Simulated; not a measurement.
## Polymorphs and borrowed structures of Cs2GeBr4

Cs2GeBr4 was placed in 7 structures, borrowed from other compounds or built from prototypes, and relaxed with PBEsol and then r2SCAN+rVV10, symmetry kept. Energies are static, from a final single point; gaps are the least over its mesh and special points. Computed values alone, no measurements; non-magnetic cells, some hypothetical.

| start | ends in | volume (Å³/atom) | energy, r2SCAN+rVV10 (meV/atom) | gap, r2SCAN+rVV10 (eV) | shaken (PBEsol) |
| --- | --- | --- | --- | --- | --- |
| Al2ZnSe4 type (No. 6) | Pmm2 | 42.85 | 86 | 2.25 | falls 9 meV |
| K2MgH4 type (No. 139) | I4/mmm | 38.02 | 0 | 1.31 | returns (7 atoms) |
| Ti2NiS4 type (No. 12) | C2/m | 35.54 | 38 | 2.61 | falls 4 meV |
| Li2MnBr4 type (No. 65) | Cmmm | 46.66 | 100 | 2.96 | falls 13 meV |
| K2PdCl4 type (No. 123) | P4/mmm | 43.26 | 154 | 0.79 | falls 88 meV |
| Cu2HgI4 type (No. 111) | P4/mmm | 43.28 | 154 | 0.79 | falls 88 meV |
| Cu2HgI4 type (No. 121) | I4/mmm | 42.87 | 150 | 1.39 | falls 96 meV |

Energies count from the lowest cell; the last column tells what a randomly displaced small cell does when relaxed without symmetry, which tests only the distortions that fit it.

Of the symmetric cells the lowest is the one started from K2MgH4 type (No. 139), which ends in I4/mmm (No. 139), 38 meV an atom below the next (Ti2NiS4 type (No. 12)). Other structures, not tried here, could lie lower.

The start from Cu2HgI4 type (No. 111) relaxes into the same structure as K2PdCl4 type (No. 123). The cells shaken are PBEsol's, whose volumes can differ from those tabled by ten per cent. The falls are PBEsol's, in meV an atom on the shaken cell's own mesh; a cell that falls isn't a minimum, and its place in the table may change once it distorts.

The cells in order of energy (the first three):
- K2MgH4 type (No. 139): I4/mmm, 38.02 Å³ an atom. Cs is surrounded by 9 Br at 3.57–3.88 Å; Ge is surrounded by 6 Br at 2.74–2.81 Å; Br is surrounded by 2 Ge at 2.74 Å and 4 Cs at 3.72 Å; Br is surrounded by 1 Ge at 2.81 Å and 5 Cs at 3.57–3.88 Å.
- Ti2NiS4 type (No. 12): C2/m, 35.54 Å³ an atom. Cs is surrounded by 8 Br at 3.57–3.78 Å; Ge is surrounded by 6 Br at 2.81–2.85 Å; Br is surrounded by 1 Ge at 2.81 Å and 5 Cs at 3.62–3.78 Å; Br is surrounded by 2 Ge at 2.85 Å and 3 Cs at 3.57–3.59 Å.
- Al2ZnSe4 type (No. 6): Pmm2, 42.85 Å³ an atom. Around Cs lie 8 Br at 3.53–3.83 Å; around Cs lie 8 Br at 3.50–3.68 Å; around Ge lie 4 Br at 2.44–2.89 Å; around Br lie 1 Ge at 2.44 Å and 4 Cs at 3.68–3.83 Å; around Br lie 4 Cs at 3.50–3.69 Å; around Br lie 2 Ge at 2.89 Å and 4 Cs at 3.53–3.68 Å.

The lowest symmetric cell:
```
Cs Ge Br
1.0
    -2.73555    2.73555    8.89147
     2.73555   -2.73555    8.89147
     2.73555    2.73555   -8.89147
Cs Ge Br
2 1 4
Cartesian
  0.0000 0.0000 11.4073
  0.0000 0.0000 6.3757
  0.0000 0.0000 0.0000
  2.7356 0.0000 0.0000
  0.0000 2.7356 0.0000
  0.0000 0.0000 14.9745
  0.0000 0.0000 2.8084
```

Spin-orbit coupling is left out.

For some runs the program warns that the potential is rough where the density is thin, which bears on the empty states there.

Wall time of the runs with 7 atoms in the input: r2SCAN+rVV10 single point (7 runs), 24 to 49 s each; PBEsol relaxation (14 runs), 29 s to 6.9 min each; r2SCAN+rVV10 relaxation (7 runs), 59 s to 3.3 min each. They ran on 4 threads of Arm Neoverse V1 or Arm Neoverse V2. Launch command: `dft run input.yaml --threads 4 --pin off --max-ram 4608MiB --backend cpu --events-out ev --progress --plain --runs-dir out`. The times give a sense of scale, and aren't a controlled comparison. The hosts were shared, and the program was a development build.
